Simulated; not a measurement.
What a trial cell of Sc₄Nb₃C relaxes into

Computed with DFT PBE, scalar-relativistic, plane waves, PAW. Cutoff 420 eV, Γ-centred k mesh, Gaussian smearing, no spin polarisation in the final step.

The start puts Sc₄Nb₃C on the sites of a reported BaMg4Si3 cell (P4/mmm, No. 123), with C in place of Ba, Nb in place of Si, Sc in place of Mg, at a guessed volume.

```yaml
crystal:
  lattice:
    - [4.31611, 0.00000, 0.00000]
    - [0.00000, 4.31611, 0.00000]
    - [0.00000, 0.00000, 8.06317]
  atoms:
    - { symbol: Sc, position: [0.00000, 0.50000, 0.31760] }
    - { symbol: Sc, position: [0.50000, 0.00000, 0.31760] }
    - { symbol: Sc, position: [0.00000, 0.50000, 0.68240] }
    - { symbol: Sc, position: [0.50000, 0.00000, 0.68240] }
    - { symbol: Nb, position: [0.00000, 0.00000, 0.50000] }
    - { symbol: Nb, position: [0.50000, 0.50000, 0.14270] }
    - { symbol: Nb, position: [0.50000, 0.50000, 0.85730] }
    - { symbol: C, position: [0.00000, 0.00000, 0.00000] }
```

Cell and atoms relax at zero pressure; the relaxation can't lower the symmetry of the start. After a coarse first stage the cell is made exact in the group found at 0.06 Å.

Formation energies are uncorrected and refer to the elements' standard structures at the same level.

(1) Describe the relaxed structure.

(2) What are its volume, energy, density and gap?

Results:

(1) It keeps P4/mmm (No. 123), but not the shape of the type it started on. Conventional cell: a = 3.761 Å, c = 11.737 Å. Sc is coordinated by 4 Sc at 2.66 Å, 2 Nb at 2.93 Å and 2 Nb at 3.13 Å; around Nb on Wyckoff site b (1 atom of the primitive cell) lie 8 Sc at 2.93 Å; Nb on Wyckoff site h (2 atoms of the primitive cell) has 1 Nb at 2.22 Å; C has 8 Nb at 2.88 Å.

Space group P4/mmm (No. 123). a = 3.761 Å, b = 3.761 Å, c = 11.737 Å, α = 90.00°, β = 90.00°, γ = 90.00°
```
atom site symmetry x y z
  Sc    4i      2mm.  0.0000  0.5000  0.3081
  Nb    1b     4/mmm  0.0000  0.0000  0.5000
  Nb    2h       4mm  0.5000  0.5000  0.0946
   C    1a     4/mmm  0.0000  0.0000  0.0000
```

(2) The volume per atom is 20.75 Å³ and the density is 4.71 g/cm³. The energy over the elements is 1.43 eV/atom and the gap on the 10×10×4 mesh is 0 eV (a metal).

The final run used a 10×10×4 mesh on its 8-atom cell and 0.10 eV smearing. The k mesh leaves about 4 meV/atom of noise in metals. A structure relaxed within its symmetry needn't be a true minimum. The steps took roughly 7 core-minutes in all.